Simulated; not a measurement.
# ZnGeSb2 (ordering on zincblende): the band gap by level of theory

All numbers come from an electronic-structure code. All values are calculated for a non-magnetic cell, which may be hypothetical.

The cell is ZnGeSb2 as one 8-atom ordering (R3m) on the zincblende lattice; cell and atoms were relaxed with r2SCAN. It is trigonal, R3m (No. 160); a = 4.370 Å, c = 42.119 Å in the conventional setting, 29.03 Å³ an atom. Around Zn lie 4 Sb at 2.60–2.73 Å; around Zn lie 4 Sb at 2.60–2.65 Å; around Ge lie 4 Sb at 2.63–2.73 Å; around Ge lie 4 Sb at 2.70–2.74 Å; around Sb lie 4 Zn at 2.60–2.65 Å; around Sb lie 3 Zn at 2.60 Å and 1 Ge at 2.63 Å; around Sb lie 4 Ge at 2.70–2.73 Å; around Sb lie 1 Zn at 2.73 Å and 3 Ge at 2.74 Å.

```xyz
8
Lattice="2.1851 1.2616 14.0395 -2.1851 1.2616 14.0395 0.0000 -2.5231 14.0395" Properties=species:S:1:pos:R:3 pbc="T T T"
Zn    2.1851    1.2616   13.7553
Zn    0.0000    0.0000   10.5005
Ge    0.0000    0.0000   21.2933
Ge    0.0000    0.0000   31.5852
Sb    0.0000    0.0000   13.1479
Sb    0.0000    0.0000   23.9184
Sb    0.0000    0.0000   34.2828
Sb    0.0000    0.0000    2.4415
```

Relaxed lattice by functional, symmetry kept:

| functional | k mesh | a (Å) | c (Å) | volume (Å³/atom) |
| --- | --- | --- | --- | --- |
| PBE | 6×6×6 | 4.424 | 42.591 | 30.08 |
| r2SCAN | 6×6×6 | 4.370 | 42.119 | 29.03 |

Band edges at fixed r2SCAN geometry:
```
  level  k mesh             gap (eV)  kind  edges  least direct gap (eV)
    PBE   8×8×8  none (overlap 0.64)     –      –                      –
PBE+SOC   8×8×8  none (overlap 0.69)     –      –                      –
 r2SCAN   8×8×8  none (overlap 0.56)     –      –                      –
```
All runs use a smearing of 0.02 eV.
Wave cutoffs: 420 eV, 500 eV (r2SCAN).

With r2SCAN the bands overlap by 0.56 eV (counted from 1, band 56 peaks at Γ and band 57 bottoms out at F): no gap. With PBE+SOC the bands overlap by 0.69 eV (counted from 1, band 112 peaks at T and band 113 bottoms out at F): no gap.

No level opens a gap, but no hybrid is among them, and semilocal functionals can close a real gap.

Only the levels marked +SOC include spin-orbit coupling.

Overlapping bands make a metal at that level, for which these meshes are coarse; small forces, stresses and energy differences are uncertain.

Timing: 5 timed runs behind this (inputs of 8 atoms) took 53 s to 2.8 min of wall time each (median 79 s), on 2 threads of AMD EPYC 7R13 (Zen 3), plus one NVIDIA H100 GPU for one of the runs. Among them: PBE band structure, 53 s on 2 threads; r2SCAN single point, 79 s on 2 threads; PBE relaxation, 89 s on 2 threads; r2SCAN relaxation, 2.8 min on 2 threads. Launch command of the longest: `dft run input.yaml --threads 2 --pin off --max-ram 20275MiB --backend cpu --events-out ev --progress --plain --runs-dir out`. This isn't a like-for-like benchmark. The hosts were shared, so the times are rough. The program was a development build.
